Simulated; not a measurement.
## B6N under compression: one row to predict

The structure comes from a proposed guess, relaxed at this level; another structure or a mixture of phases may lie lower.

These are results of an electronic-structure code, DFT PBE, scalar-relativistic, plane waves, PAW, not measurements. Plane waves to 420 eV, a 6×6×6 mesh through Γ for the 14-atom cell and 0.10 eV Gaussian smearing; no spin polarisation.

```
B N
1.0
     2.72095    1.57094    4.07632
    -2.72095    1.57094    4.07632
     0.00000   -3.14188    4.07632
B N
12 2
Direct
  0.67097 0.20336 0.20336
  0.20336 0.20336 0.67097
  0.20336 0.67097 0.20336
  0.00103 0.33524 0.00103
  0.00103 0.00103 0.33524
  0.33524 0.00103 0.00103
  0.79664 0.32903 0.79664
  0.32903 0.79664 0.79664
  0.79664 0.79664 0.32903
  0.66476 0.99897 0.99897
  0.99897 0.66476 0.99897
  0.99897 0.99897 0.66476
  0.37291 0.37291 0.37291
  0.62709 0.62709 0.62709
```

The cell was set to several volumes, with shape and atoms relaxed at each where symmetry leaves them free. Pressure is positive in compression, and energies count from the lowest row. No row has a gap on its mesh.

| row | V (Å³/atom) | P (GPa) | ΔE (meV/atom) |
| --- | --- | --- | --- |
| 1 | 6.571 | 33.67 | 86.7 |
| 2 | 6.795 | ? | ? |
| 3 | 7.019 | 14.86 | 19.9 |
| 4 | 7.243 | 6.98 | 4.8 |
| 5 | 7.467 | -0.01 | 0.0 |
| 6 | 7.691 | -6.15 | 4.4 |
| 7 | 7.915 | -11.57 | 16.9 |
| 8 | 8.214 | -17.79 | 44.4 |

**Question.** Find B = −V·ΔP/ΔV from rows 4 and 6 and from rows 1 and 3, and from the two its slope B′ and its value B0 at zero pressure.

**Answer.** Rows 4 and 6 give −(7.243 + 7.691)/2 × (-6.15 − (6.98))/(7.691 − 7.243) = 218.8 GPa at a mean pressure of 0.42 GPa. Rows 1 and 3 give −(6.571 + 7.019)/2 × (14.86 − (33.67))/(7.019 − 6.571) = 285.3 GPa at a mean pressure of 24.27 GPa. So B′ = (285.3 − 218.8)/(24.27 − (0.42)) = 2.79 and B0 = 218.8 − 2.79 × (0.42) = 217.6 GPa. A third-order Birch–Murnaghan fit to all the energies gives B0 = 217.5 GPa and B′ = 3.1.

**Question.** Estimate the pressure and energy of row 2.

**Answer.** From row 5, V0 = 7.467 × (1 + (-0.01)/217.6) = 7.467 Å³/atom. Murnaghan's form P = (B0/B′)·[(V0/V)^B′ − 1] gives (217.6/2.79) × [(7.467/6.795)^2.79 − 1] = 23.47 GPa; the computed pressure is 23.73 GPa, so the estimate is off by -0.26 GPa. The work of compression from row 3, with the mean of the two pressures, gives ΔE = 19.9 + (23.47 + 14.86)/2 × (7.019 − 6.795)/160.2 × 1000 = 46.7 meV/atom (1 eV/Å³ = 160.2 GPa); the computed value is 46.7 meV/atom.

All volumes keep the k mesh of the relaxed cell. A later test with randomly moved atoms came back to the same energy, though modes that don't fit the test's cell weren't probed.

Wall-clock times with 14 atoms in the input, where recorded: PBE cell relaxation (2 runs), 68 to 81 s each; PBE fixed-volume relaxation (7 runs), 56 s to 1.8 min each. They ran on one thread of Intel Xeon at 2.5 GHz (Skylake/Cascade Lake). Launch command: `dft run input.yaml --threads 1 --pin off --max-ram 2560MiB --backend cpu --events-out ev --progress --plain --runs-dir out`. The times give a sense of scale, and aren't a controlled comparison. The hosts were shared, and the program was a development build.
